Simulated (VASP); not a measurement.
The system is GaF.

```
CELL_PARAMETERS angstrom
0.00000 2.57696 2.57696
2.57696 0.00000 2.57696
2.57696 2.57696 0.00000
ATOMIC_POSITIONS crystal
Ga 0.25000 0.25000 0.25000
F 0.00000 0.00000 0.00000
```

The cell was built by a generator and needn't be a form met in nature.

```yaml
Program: VASP 6.6.1
Task: relaxation of cell and atoms
Functional: vdW-DF
Potentials_or_basis: VASP PAW PBE potentials, release 64 (Ga_d, F)
Cutoff: 600 eV
k_mesh: 9 × 9 × 9
Occupations: fermi-dirac, width 0.05 eV
Spin: no spin polarisation
```

At the start: pressure 17.8 GPa; volume 17.11 Å³/atom.

**Question.** Where does the relaxation end?

**Answer.** Over 19 steps the energy falls by 298.6 meV/atom and the volume is 24.04 Å³/atom (+40.5 %); space group F-43m (No. 216, to 0.05 Å).

Step by step:
| step | energy change (eV) | largest force (eV/Å) | pressure (GPa) | volume (Å³) |
| --- | --- | --- | --- | --- |
| 1 | 0.0000 | 0.0000 | 17.85 | 34.23 |
| 2 | -0.5694 | 0.0000 | 2.57 | 44.56 |
| 3 | -0.5726 | 0.0000 | -2.00 | 51.88 |
| 4 | -0.5973 | 0.0000 | -0.10 | 48.31 |
| 5 | -0.5973 | 0.0000 | 0.11 | 48.00 |
| 6 | -0.5973 | 0.0000 | 0.12 | 48.00 |
| 7 | -0.5973 | 0.0000 | 0.12 | 48.00 |
| 8 | -0.5973 | 0.0000 | 0.10 | 48.00 |
| 9 | -0.5973 | 0.0000 | 0.11 | 48.00 |
| 10 | -0.5973 | 0.0000 | 0.11 | 48.00 |
| 11 | -0.5973 | 0.0000 | 0.11 | 48.00 |
| 12 | -0.5973 | 0.0000 | 0.11 | 48.00 |
| 13 | -0.5973 | 0.0000 | 0.11 | 48.00 |
| 14 | -0.5973 | 0.0000 | 0.12 | 48.00 |
| 15 | -0.5973 | 0.0000 | 0.12 | 48.01 |
| 16 | -0.5973 | 0.0000 | 0.09 | 48.01 |
| 17 | -0.5973 | 0.0000 | 0.07 | 48.02 |
| 18 | -0.5973 | 0.0000 | 0.08 | 48.04 |
| 19 | -0.5973 | 0.0000 | 0.05 | 48.07 |

Final structure:
```
Ga F
1.0
     0.00000    2.88597    2.88597
     2.88597    0.00000    2.88597
     2.88597    2.88597    0.00000
Ga F
1 1
Direct
  0.25000 0.25000 0.25000
  0.00000 0.00000 0.00000
```

Caveat: the volume moved by over 15 % at a fixed basis, so the end points are rough; the PAW data sets were made with another functional, which shifts forces and pressure a little.

The vdW-DF cell relaxation behind this (2 atoms in its input) took 10 min of wall time on one MPI rank of Intel Xeon Platinum 8259CL (Skylake/Cascade Lake). Launch command: `mpirun -np 1 vasp_std > vasp.out`. The host was shared with other jobs.
